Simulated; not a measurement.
Computed with DFT PBE, scalar-relativistic, plane waves, PAW. Each cell gets a short relaxation within its symmetry: 420 eV, a coarse mesh through Γ, smearing of 0.2 eV, at most 16 steps to 0.08 eV/Å and 0.8 GPa. No spin polarisation. Energies are free energies per atom, good to about 0.1 eV/atom between metallic cells, end volumes are rough, and groups of ends are read at 0.1 Å.

Two unrelaxed guesses for Zr₇Ge:

A.

```cif
data_structure
_symmetry_space_group_name_H-M 'P-6m2'
_symmetry_Int_Tables_number 187
_cell_length_a 3.1985
_cell_length_b 3.1985
_cell_length_c 19.9909
_cell_angle_alpha 90.000
_cell_angle_beta 90.000
_cell_angle_gamma 120.000
_cell_volume 177.12
loop_
_atom_site_label
_atom_site_type_symbol
_atom_site_symmetry_multiplicity
_atom_site_Wyckoff_symbol
_atom_site_fract_x
_atom_site_fract_y
_atom_site_fract_z
_atom_site_occupancy
Zr1 Zr 2 h 0.33333 0.66667 0.62500 1
Zr2 Zr 1 b 0.00000 0.00000 0.50000 1
Zr3 Zr 2 h 0.33333 0.66667 0.87500 1
Zr4 Zr 2 g 0.00000 0.00000 0.75000 1
Ge1 Ge 1 a 0.00000 0.00000 0.00000 1
```

B.

```cif
data_structure
_symmetry_space_group_name_H-M 'P-43m'
_symmetry_Int_Tables_number 215
_cell_length_a 5.2218
_cell_length_b 5.2218
_cell_length_c 5.2218
_cell_angle_alpha 90.000
_cell_angle_beta 90.000
_cell_angle_gamma 90.000
_cell_volume 142.39
loop_
_atom_site_label
_atom_site_type_symbol
_atom_site_symmetry_multiplicity
_atom_site_Wyckoff_symbol
_atom_site_fract_x
_atom_site_fract_y
_atom_site_fract_z
_atom_site_occupancy
Zr1 Zr 3 c 0.00000 0.50000 0.50000 1
Zr2 Zr 4 e 0.76162 0.76162 0.76162 1
Ge1 Ge 1 b 0.50000 0.50000 0.50000 1
```

Question: Which is lower as given, and which after relaxing?

Answer: As given, A is lower by 3.12 eV/atom. Relaxed, A is lower by 0.79 eV/atom, so the order holds. A goes from P-6m2 at 22.1 Å³/atom to P-6m2 at 22.6 Å³/atom and gains 0.05 eV/atom. B goes from P-43m at 17.8 Å³/atom to P-43m at 24.7 Å³/atom and gains 2.38 eV/atom. The closest pair in A goes from Zr–Ge and Zr–Zr at 3.11 Å to Zr–Ge at 2.91 Å. The closest pair in B goes from Zr–Zr at 2.30 Å to Zr–Zr at 2.86 Å. At the end: counting Zr atoms around Ge (those within 1.25 times the shortest such distance or 1.15 times the sum of covalent radii, 1.27 where that leaves under three; a plus sign parts nearer from farther groups), A has Ge 6 and B has Ge 6+4.

Cost: of two of the runs behind this (PBE cell relaxation; inputs of 8 atoms), the shorter took 34 s of wall time and the longer 37 s, on one thread of Arm Neoverse V1. Launch command: `dft run input.yaml --threads 1 --pin off --max-ram 2560MiB --backend cpu --events-out ev --progress --plain --runs-dir out`. The hosts were shared with other jobs. The program was a development build.
